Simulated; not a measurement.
This is a field-response calculation (clamped ions) with a plane-wave code on LaYN2, ordered on the wurtzite lattice (Pmc2_1) with 8 atoms a cell; the level of theory is r2SCAN. Cell and atoms come from a relaxation with r2SCAN.

Input (YAML):
```yaml
crystal:
  lattice:
    - [4.056621644, 0.0, 0.0]
    - [0.0, 7.18702999, 0.0]
    - [0.0, 0.0, 5.3470570973]
  atoms:
    - { symbol: "Y", position: [0.0, 0.3417954713, 0.0344495888] }
    - { symbol: La, position: [0.5, 0.8297182049, 0.0419492459] }
    - { symbol: La, position: [0.5, 0.1702817951, 0.5419492459] }
    - { symbol: "Y", position: [0.0, 0.6582045287, 0.5344495888] }
    - { symbol: "N", position: [0.0, 0.3456408106, 0.6000226015] }
    - { symbol: "N", position: [0.5, 0.8171072805, 0.5735785638] }
    - { symbol: "N", position: [0.5, 0.1828927195, 0.0735785638] }
    - { symbol: "N", position: [0.0, 0.6543591894, 0.1000226015] }
kpoints:
  mp_grid: { grid: [6, 4, 4] }
hamiltonian:
  xc: r2scan
scf:
  occupations: { method: fixed }
dielectric: {}
```

Run as `dft run input.yaml --threads 4 --pin off --max-ram 6451MiB --backend cpu --events-out ev --progress --plain --runs-dir out`. Wall time 3.5 min on 4 threads of Arm Neoverse V1, with other jobs on the host; peak host memory 2.9 GiB.

Problem. What does the program print?

Solution. The output, standing remarks left out:
```
Pseudopotential: Y, paw, valence charge 11, recommended cutoff 500 eV (meta_gga)
Pseudopotential: La, paw, valence charge 11, recommended cutoff 500 eV (meta_gga)
Pseudopotential: N, paw, valence charge 5, recommended cutoff 500 eV (meta_gga)
Functional definition: r2SCAN
Crystal: 8 atoms, lattice volume = 155.894 Å³
Basis set: ecut = 500 eV, 3959 PW (Γ)
Bands: 40, of which v1, the nominal top of the filled ones, is band 32 counted from 1 (31 counted from 0)
Symmetry: 4 space group operations
k-points: 52 of 96 (irreducible under 1 space group operation, time reversal used)
preconditioner: auto → Resta (q_TF=auto, 2.352 Å⁻¹)  ε∞=3.5  [insulator: Δε(μ)=2.059 eV  ℏωp=22.3 eV]
SCF 1 converged in 10 iterations: F = -21801.194859 eV  dr2 = 4.65e-11
SCF 1 converged in 6 iterations: F = -21800.939586 eV  dr2 = 4.51e-8
SCF converged after 10 iterations
Free energy (F): -21801.194859 eV
Fermi energy:    9.340413 eV
--- Per-component energies (eV) ---
  E_band       = -272.336537
  E_kinetic    = 1518.392742
  E_local      = -2753.766209
  E_nonlocal   = 467.843374
  E_hartree    = 923.323065
  E_xc         = -844.542001
  E_vxc        = -1111.510603
  E_paw        = -17072.340072
  E_vpaw       = -300.878722
  E_vtau       = 60.936625
  E_ewald      = -4039.816690
  E_core_change = -0.289140
--- Band table (eV; the first three rows and the last of 52) ---
  k-point 0: bands = […, 8.2749, 8.3589, 8.4852, 8.8526, 8.9551, 9.2887, 11.2607, 11.8530, 12.4063, 12.6081, …]
  k-point 1: bands = […, 7.9496, 8.0830, 8.1382, 8.3704, 8.4775, 8.7448, 11.6718, 12.2838, 12.8014, 12.9096, …]
  k-point 2: bands = […, 7.4394, 7.4394, 7.9112, 7.9112, 8.5563, 8.5563, 12.2782, 12.2782, 13.1959, 13.1959, …]
  k-point 51: bands = […, 7.9037, 7.9037, 8.4478, 8.4478, 8.9497, 8.9497, 12.4901, 12.4901, 12.8698, 12.8698, …]
--- Dielectric response (ions clamped): 3 representative field directions + reference, inside a basis on a mesh of 144 k-points ---
  ε∞ (high-frequency dielectric tensor):
        6.438406     0.000000     0.000000
        0.000000     6.217118     0.000000
        0.000000     0.000000     6.342583
  Born effective charges Z* (e; rows j = field, columns β = displacement):
    site 0:
         3.02603    0.00000    0.00000
         0.00000    3.01569    0.11612
         0.00000    0.03034    3.18068
    site 1:
         3.73690    0.00000    0.00000
         0.00000    3.53558   -0.08938
         0.00000   -0.10011    3.76131
    site 2:
         3.73690    0.00000    0.00000
         0.00000    3.53558    0.08938
         0.00000    0.10011    3.76131
    site 3:
         3.02603    0.00000    0.00000
         0.00000    3.01569   -0.11612
         0.00000   -0.03034    3.18068
    site 4:
        -3.54221    0.00000    0.00000
         0.00000   -3.28315   -0.03578
         0.00000    0.06575   -3.21781
    site 5:
        -3.22072    0.00000    0.00000
         0.00000   -3.26811    0.05377
         0.00000   -0.09831   -3.72419
    site 6:
        -3.22072    0.00000    0.00000
         0.00000   -3.26811   -0.05377
         0.00000    0.09831   -3.72419
    site 7:
        -3.54221    0.00000    0.00000
         0.00000   -3.28315    0.03578
         0.00000   -0.06575   -3.21781
  ε∞ is read to err by 4.4e-2, Z* by 3.3e-2 e
```
Iteration counts and the last digits belong to this one run.

The rows of the band table are 0: (0, 0, 0) = Γ, 1: (0, 0, 1/4), 2: (0, 0, -1/2) = Z, 51: (-1/2, -1/2, -1/2) = R.

The clamped-ion dielectric constant comes out as 6.44, 6.22 and 6.34 along x, y and z. Born charges, averaged over directions: Y +3.07, La +3.68, N -3.40 to -3.35 e.

These are computed values for a spin-unpolarised cell that may be hypothetical; none is a measurement.

Spin-orbit coupling is left out.
